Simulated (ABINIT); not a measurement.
# HfC (Pmm2) in ABINIT: equation of state

Aim: energy against volume of HfC in PBE, for its equilibrium volume and stiffness.

Everything below comes from runs of ABINIT 10.8.3 (patched build). Logs are shortened: lines on timing, memory, paths and dates and some standing lists are left out, and cuts for length are marked. The log counts tension as positive stress, the text compression.

## Step 1: The crystal as given

Symmetry: Pmm2, No. 25, orthorhombic system. Conventional cell: a = 2.439 Å, b = 4.695 Å, c = 2.562 Å, α = 90.00°, β = 90.00°, γ = 90.00°. Around Hf (site symmetry mm2) lie 2 C at 2.43 Å and 4 Hf at 2.44 to 2.56 Å. Around C (site symmetry mm2) lie 2 Hf at 2.43 Å and 4 C at 2.44 to 2.56 Å.

The cell was built by a generator and needn't be a form met in nature.

## Step 2: Equation of state, PBE

File run.abi:

```
# Datasets: one volume each
ndtset 7
getwfk -1
scalecart1 3*0.9795861087
scalecart2 3*0.9864848297
scalecart3 3*0.9932883884
scalecart4 3*1.0000000000
scalecart5 3*1.0066227096
scalecart6 3*1.0131594038
scalecart7 3*1.0196128224

# Pseudopotentials
pp_dirpath "./"
pseudos "Hf.GGA_PBE-JTH.xml, C.GGA_PBE-JTH.xml"

# Structure
acell 4.6098468145 8.8722577489 4.8419974957
rprim
     1.0000000000     0.0000000000     0.0000000000
     0.0000000000     1.0000000000     0.0000000000
     0.0000000000     0.0000000000     1.0000000000
ntypat 2
znucl 72 6
natom 2
typat 1 2
xred
     0.0000000000     0.0000000000     0.0000000000
     0.0000000000     0.5000000000     0.7500000000
chkprim 0
chksymtnons 0
tolsym 1.0e-6

# Plane-wave basis
ecut 19.0
pawecutdg 38.0
pawxcdev 0
pawovlp 30

# k points
kptopt 1
ngkpt 11 6 10
nshiftk 1
shiftk 0.0 0.0 0.0

# Exchange and correlation
ixc 11

# Bands and occupations
nband 12
occopt 3
tsmear 0.05 eV

# SCF cycle
nstep 100
tolvrs 1.0e-9

# Output
iomode 3
prtwf 1
prtden 0
prteig 0
prtebands 0
```

Potentials or basis: JTH PAW PBE v2.0.

Launch:

```sh
> abinit run.abi > log 2>&1
```

run.abo:

```text
.Version 10.8.3 of ABINIT
 DATASET    1 : space group Pm m 2 (# 25); Bravais oP (primitive ortho.)
================================================================================
 Values of the parameters that define the memory need for DATASET  1.
     intxc =       0    ionmov =       0      iscf =      17    lmnmax =      18
     lnmax =       6     mgfft =      36  mpssoang =       3    mqgrid =    3001
     natom =       2  nloc_mem =       2    nspden =       1   nspinor =       1
    nsppol =       1      nsym =       4    n1xccc =       1    ntypat =       2
    occopt =       3   xclevel =       2
       mpw =         759          nfft =       12960          nkpt =         144
 PAW method is used; the additional fine FFT grid is defined by:
   mgfftf=        50    nfftf =     40500
================================================================================
================================================================================
[... 71 lines left out ...]
 DATASET    7 : space group Pm m 2 (# 25); Bravais oP (primitive ortho.)
================================================================================
 Values of the parameters that define the memory need for DATASET  7.
     intxc =       0    ionmov =       0      iscf =      17    lmnmax =      18
     lnmax =       6     mgfft =      36  mpssoang =       3    mqgrid =    3001
     natom =       2  nloc_mem =       2    nspden =       1   nspinor =       1
    nsppol =       1      nsym =       4    n1xccc =       1    ntypat =       2
    occopt =       3   xclevel =       2
       mpw =         850          nfft =       14400          nkpt =         144
 PAW method is used; the additional fine FFT grid is defined by:
   mgfftf=        54    nfftf =     48600
================================================================================
================================================================================

--------------------------------------------------------------------------------
------------- Echo of variables that govern the present computation ------------
--------------------------------------------------------------------------------
 -outvars: echo values of preprocessed input variables --------
            acell      4.6098468145E+00  8.8722577489E+00  4.8419974957E+00 Bohr
              amu      1.78490000E+02  1.20110000E+01
          chkprim           0
      chksymtnons           0
             ecut      1.90000000E+01 Hartree
           getwfk          -1
                       outvar_i_n : Printing only first  50 k-points.
              ixc          11
           jdtset        1    2    3    4    5    6    7
                       outvar_i_n : Printing only first  50 k-points.
         kptrlatt       11    0    0      0    6    0      0    0   10
          kptrlen1     4.74315349E+01
          kptrlen2     4.77655707E+01
          kptrlen3     4.80949989E+01
          kptrlen4     4.84199750E+01
          kptrlen5     4.87406464E+01
          kptrlen6     4.90571530E+01
          kptrlen7     4.93696273E+01
            natom           2
            nband          12
           ndtset           7
            ngfft1         18      36      20
            ngfft2         18      36      20
            ngfft3         18      36      20
            ngfft4         20      36      20
            ngfft5         20      36      20
            ngfft6         20      36      20
            ngfft7         20      36      20
          ngfftdg1         27      50      30
          ngfftdg2         27      50      30
          ngfftdg3         27      50      30
          ngfftdg4         27      50      30
          ngfftdg5         27      50      30
          ngfftdg6         27      50      30
          ngfftdg7         30      54      30
             nkpt         144
            nstep         100
             nsym           4
           ntypat           2
                       prtocc : prtvol=0, do not print more k-points.
           occopt           3
        pawecutdg      3.80000000E+01 Hartree
          pawovlp      3.0000000000E+01
         pawxcdev           0
           prtden           0
        prtebands           0
           prteig           0
            rprim1     9.7958610870E-01  0.0000000000E+00  0.0000000000E+00
                       0.0000000000E+00  9.7958610870E-01  0.0000000000E+00
                       0.0000000000E+00  0.0000000000E+00  9.7958610870E-01
            rprim2     9.8648482970E-01  0.0000000000E+00  0.0000000000E+00
                       0.0000000000E+00  9.8648482970E-01  0.0000000000E+00
                       0.0000000000E+00  0.0000000000E+00  9.8648482970E-01
            rprim3     9.9328838840E-01  0.0000000000E+00  0.0000000000E+00
                       0.0000000000E+00  9.9328838840E-01  0.0000000000E+00
                       0.0000000000E+00  0.0000000000E+00  9.9328838840E-01
            rprim4     1.0000000000E+00  0.0000000000E+00  0.0000000000E+00
                       0.0000000000E+00  1.0000000000E+00  0.0000000000E+00
                       0.0000000000E+00  0.0000000000E+00  1.0000000000E+00
            rprim5     1.0066227096E+00  0.0000000000E+00  0.0000000000E+00
                       0.0000000000E+00  1.0066227096E+00  0.0000000000E+00
                       0.0000000000E+00  0.0000000000E+00  1.0066227096E+00
            rprim6     1.0131594038E+00  0.0000000000E+00  0.0000000000E+00
                       0.0000000000E+00  1.0131594038E+00  0.0000000000E+00
                       0.0000000000E+00  0.0000000000E+00  1.0131594038E+00
            rprim7     1.0196128224E+00  0.0000000000E+00  0.0000000000E+00
                       0.0000000000E+00  1.0196128224E+00  0.0000000000E+00
                       0.0000000000E+00  0.0000000000E+00  1.0196128224E+00
          spgroup          25
           tolsym      1.00000000E-06
           tolvrs      1.00000000E-09
           tsmear      1.83746611E-03 Hartree
            typat      1  2
           useylm           1
                       outvars : Printing only first  50 k-points.
           xangst1     0.0000000000E+00  0.0000000000E+00  0.0000000000E+00
                       0.0000000000E+00  2.2995767282E+00  1.8824765478E+00
           xangst2     0.0000000000E+00  0.0000000000E+00  0.0000000000E+00
                       0.0000000000E+00  2.3157714640E+00  1.8957338617E+00
           xangst3     0.0000000000E+00  0.0000000000E+00  0.0000000000E+00
                       0.0000000000E+00  2.3317428066E+00  1.9088083016E+00
           xangst4     0.0000000000E+00  0.0000000000E+00  0.0000000000E+00
                       0.0000000000E+00  2.3474983034E+00  1.9217060462E+00
           xangst5     0.0000000000E+00  0.0000000000E+00  0.0000000000E+00
                       0.0000000000E+00  2.3630451029E+00  1.9344329473E+00
           xangst6     0.0000000000E+00  0.0000000000E+00  0.0000000000E+00
                       0.0000000000E+00  2.3783899815E+00  1.9469945520E+00
           xangst7     0.0000000000E+00  0.0000000000E+00  0.0000000000E+00
                       0.0000000000E+00  2.3935393707E+00  1.9593961256E+00
            xcart1     0.0000000000E+00  0.0000000000E+00  0.0000000000E+00
                       0.0000000000E+00  4.3455702218E+00  3.5573651139E+00
            xcart2     0.0000000000E+00  0.0000000000E+00  0.0000000000E+00
                       0.0000000000E+00  4.3761738372E+00  3.5824178062E+00
            xcart3     0.0000000000E+00  0.0000000000E+00  0.0000000000E+00
                       0.0000000000E+00  4.4063553004E+00  3.6071249169E+00
            xcart4     0.0000000000E+00  0.0000000000E+00  0.0000000000E+00
                       0.0000000000E+00  4.4361288744E+00  3.6314981218E+00
            xcart5     0.0000000000E+00  0.0000000000E+00  0.0000000000E+00
                       0.0000000000E+00  4.4655080677E+00  3.6555484792E+00
            xcart6     0.0000000000E+00  0.0000000000E+00  0.0000000000E+00
                       0.0000000000E+00  4.4945056856E+00  3.6792864720E+00
            xcart7     0.0000000000E+00  0.0000000000E+00  0.0000000000E+00
                       0.0000000000E+00  4.5231338822E+00  3.7027220495E+00
             xred      0.0000000000E+00  0.0000000000E+00  0.0000000000E+00
                       0.0000000000E+00  5.0000000000E-01  7.5000000000E-01
            znucl       72.00000    6.00000

================================================================================

 chkinp: Checking input parameters for consistency, jdtset=   1.

 chkinp: Checking input parameters for consistency, jdtset=   2.

 chkinp: Checking input parameters for consistency, jdtset=   3.

 chkinp: Checking input parameters for consistency, jdtset=   4.
[... 31 lines left out ...]
 getcut: wavevector=  0.0000  0.0000  0.0000  ngfft=  18  36  20
         ecut(hartree)=     19.000   => boxcut(ratio)=   2.03143

 Fine grid specifications (used for densities):

 getcut: wavevector=  0.0000  0.0000  0.0000  ngfft=  27  50  30
         ecut(hartree)=     38.000   => boxcut(ratio)=   2.07318

--- Pseudopotential description ------------------------------------------------
- pspini: atom type   1  psp file is ./Hf.GGA_PBE-JTH.xml
 Pseudopotential format is: paw10
 basis_size (lnmax)=  6 (lmn_size= 18), orbitals=   0   0   1   1   2   2
 Spheres core radius: rc_sph= 2.41119446
 Shapefunction is SIN type: shapef(r)=[sin(pi*r/rshp)/(pi*r/rshp)]**2
 Radius for shape functions =  2.41119446
 Compensation charge density is not taken into account in XC energy/potential

- pspini: atom type   2  psp file is ./C.GGA_PBE-JTH.xml
 Pseudopotential format is: paw10
 basis_size (lnmax)=  4 (lmn_size=  8), orbitals=   0   0   1   1
 Spheres core radius: rc_sph= 1.50736703
 Shapefunction is SIN type: shapef(r)=[sin(pi*r/rshp)/(pi*r/rshp)]**2
 Radius for shape functions =  1.30052589
 Compensation charge density is not taken into account in XC energy/potential

   1.55524723E+03                                ecore*ucvol(ha*bohr**3)
--------------------------------------------------------------------------------

[... 7 lines left out ...]

     iter   Etot(hartree)      deltaE(h)  residm     nres2
 ETOT  1  -55.018720929842    -5.502E+01 2.683E+00 2.658E+00
 ETOT  2  -55.601312612295    -5.826E-01 1.175E-01 3.123E+00
 ETOT  3  -55.590344399102     1.097E-02 4.184E-02 3.593E-01
 ETOT  4  -55.589836883853     5.075E-04 1.920E-02 2.314E-02
 ETOT  5  -55.589820667574     1.622E-05 1.156E-02 2.894E-03
 ETOT  6  -55.589821601372    -9.338E-07 5.213E-03 1.207E-04
 ETOT  7  -55.589821722445    -1.211E-07 1.820E-03 1.393E-05
 ETOT  8  -55.589821718573     3.872E-09 3.129E-03 3.507E-06
 ETOT  9  -55.589821718250     3.227E-10 1.249E-03 1.825E-07
 ETOT 10  -55.589821718087     1.628E-10 1.246E-03 7.114E-09
 ETOT 11  -55.589821718099    -1.192E-11 8.528E-04 3.394E-10
[... 1218 lines left out ...]
 Cartesian components of stress tensor (hartree/bohr^3)
  sigma(1 1)= -1.54416449E-03  sigma(3 2)=  0.00000000E+00
  sigma(2 2)=  1.77275549E-03  sigma(3 1)=  0.00000000E+00
  sigma(3 3)= -5.93910890E-04  sigma(2 1)=  0.00000000E+00

-Cartesian components of stress tensor (GPa)         [Pressure=  3.5827E+00 GPa]
- sigma(1 1)= -4.54308879E+01  sigma(3 2)=  0.00000000E+00
- sigma(2 2)=  5.21562672E+01  sigma(3 1)=  0.00000000E+00
- sigma(3 3)= -1.74734617E+01  sigma(2 1)=  0.00000000E+00

== END DATASET(S) ==============================================================
================================================================================

 -outvars: echo values of variables after computation  --------
            acell      4.6098468145E+00  8.8722577489E+00  4.8419974957E+00 Bohr
           etotal1    -5.5589821718E+01
           etotal2    -5.5592389046E+01
           etotal3    -5.5594500875E+01
           etotal4    -5.5596201301E+01
           etotal5    -5.5597516556E+01
           etotal6    -5.5598489644E+01
           etotal7    -5.5599135138E+01
            fcart1    -0.0000000000E+00 -0.0000000000E+00  5.7864221493E-03
                      -0.0000000000E+00 -0.0000000000E+00 -5.7864221493E-03
            fcart2    -0.0000000000E+00 -0.0000000000E+00  4.6120970910E-03
                      -0.0000000000E+00 -0.0000000000E+00 -4.6120970910E-03
            fcart3    -0.0000000000E+00 -0.0000000000E+00  3.5382146022E-03
                      -0.0000000000E+00 -0.0000000000E+00 -3.5382146022E-03
            fcart4    -0.0000000000E+00 -0.0000000000E+00  2.5451810108E-03
                      -0.0000000000E+00 -0.0000000000E+00 -2.5451810108E-03
            fcart5    -0.0000000000E+00 -0.0000000000E+00  1.6077115035E-03
                      -0.0000000000E+00 -0.0000000000E+00 -1.6077115035E-03
            fcart6    -0.0000000000E+00 -0.0000000000E+00  7.5659306561E-04
                      -0.0000000000E+00 -0.0000000000E+00 -7.5659306561E-04
            fcart7    -0.0000000000E+00 -0.0000000000E+00 -3.5010020693E-05
                      -0.0000000000E+00 -0.0000000000E+00  3.5010020693E-05
            rprim1     9.7958610870E-01  0.0000000000E+00  0.0000000000E+00
[... 30 lines left out ...]
           strten6    -1.6609055944E-03  1.7595670321E-03 -6.9642923355E-04
                       0.0000000000E+00  0.0000000000E+00  0.0000000000E+00
           strten7    -1.5441644933E-03  1.7727554890E-03 -5.9391088996E-04
                       0.0000000000E+00  0.0000000000E+00  0.0000000000E+00
           xangst1     0.0000000000E+00  0.0000000000E+00  0.0000000000E+00
                       0.0000000000E+00  2.2995767282E+00  1.8824765478E+00
           xangst2     0.0000000000E+00  0.0000000000E+00  0.0000000000E+00
                       0.0000000000E+00  2.3157714640E+00  1.8957338617E+00
           xangst3     0.0000000000E+00  0.0000000000E+00  0.0000000000E+00
                       0.0000000000E+00  2.3317428066E+00  1.9088083016E+00
           xangst4     0.0000000000E+00  0.0000000000E+00  0.0000000000E+00
                       0.0000000000E+00  2.3474983034E+00  1.9217060462E+00
           xangst5     0.0000000000E+00  0.0000000000E+00  0.0000000000E+00
                       0.0000000000E+00  2.3630451029E+00  1.9344329473E+00
           xangst6     0.0000000000E+00  0.0000000000E+00  0.0000000000E+00
                       0.0000000000E+00  2.3783899815E+00  1.9469945520E+00
           xangst7     0.0000000000E+00  0.0000000000E+00  0.0000000000E+00
                       0.0000000000E+00  2.3935393707E+00  1.9593961256E+00
             xred      0.0000000000E+00  0.0000000000E+00  0.0000000000E+00
                       0.0000000000E+00  5.0000000000E-01  7.5000000000E-01
 Calculation completed.
```

It took 3.9 min on 1 thread of Arm Neoverse V1, shared host; peak memory 0.18 GiB.

Results:

```yaml
Equilibrium_volume: "16.09 Å³/atom (rough: see the caveat)"
Bulk_modulus_at_fixed_shape_and_positions: 103 GPa (rough)
```

Energy against volume, from the lowest point:
```tsv
volume (Å³/atom)	energy (meV/atom)
13.793	126.72
14.086	91.79
14.380	63.05
14.673	39.92
14.966	22.02
15.260	8.78
15.553	0.00
```

Caveat: pressures at fixed basis lie under the slope of the energies; the minimum lies near or beyond the end of the volumes run; the cell was scaled at fixed shape and fractional positions, which overstates the stiffness of a crystal with free parameters, most of all of layers and chains; the atomic spheres overlap.
